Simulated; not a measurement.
**IrO2 at a changed volume: Field gradients at the nuclei**

The cell is a structure deposited in the COD, relaxed with PBE at fixed cell and then changed (volume scaled by 1.06, ions relaxed).

Space group P4_2/mnm (No. 136); a = 4.5872, c = 3.2077 Å.

| site | Wyckoff | site symmetry | x | y | z |
| --- | --- | --- | --- | --- | --- |
| Ir | 2a | m.mm | 0.0000 | 0.0000 | 0.0000 |
| O | 4f | m.2m | 0.3085 | 0.3085 | 0.0000 |

One atom of each set is listed.

Level of theory: DFT, PBE, plane waves and PAW, scalar-relativistic, collinear spin, 420 eV cutoff, Γ-centred 10×10×15 k-points, Fermi–Dirac smearing 0.05 eV. Start moments as typed (μB): 1 on each Ir, none on the rest.

Conventions: |V_zz| ≥ |V_yy| ≥ |V_xx|, η = (V_xx − V_yy)/V_zz, C_Q = eQV_zz/h. ν_Q = 3|C_Q|/[2I(2I − 1)].

¹⁹¹Ir: I = 3/2, Q = 816.0 mb; ¹⁷O: I = 5/2, Q = -25.58 mb. Quadrupole moments are those of Pyykkö's year-2017 table.

Problem. What field gradients does the calculation give at each kind of site?

Solution. 

```csv
site,atoms,first shell,C_Q (MHz),η,ν_Q (MHz)
Ir,2,6 O at 2.00–2.03 Å,-238,0.18,119
O,4,3 Ir at 2.00–2.03 Å,6.31,0.20,0.946
```

At O V_zz stands upright on the plane through its three neighbours (within 1°).

With no gap above 0.1 eV, as in a metal, the gradients can converge slowly in k. Spin–orbit coupling is left out, which by the program's warning shifts gradients at and beside heavy atoms such as Ir by some per cent, and by up to a factor of two. Semilocal functionals can leave a metal where correlation in the d or f shell opens a gap in the real compound, and that would change the values at and beside Ir. At this changed cell the PBE pressure is -8 GPa. The start moments die out, and the run ends without spin.

Timing: the run behind this (6 atoms in its input) took 51 s (wall time) on one thread of Intel Xeon 6975P-C (Granite Rapids), with a peak memory of 1 GiB. Command: `dft run input.yaml --threads 1 --pin off --max-ram 3072MiB --backend cpu --events-out ev --progress --plain --runs-dir out`. The host was shared with other jobs. The program was a development build.
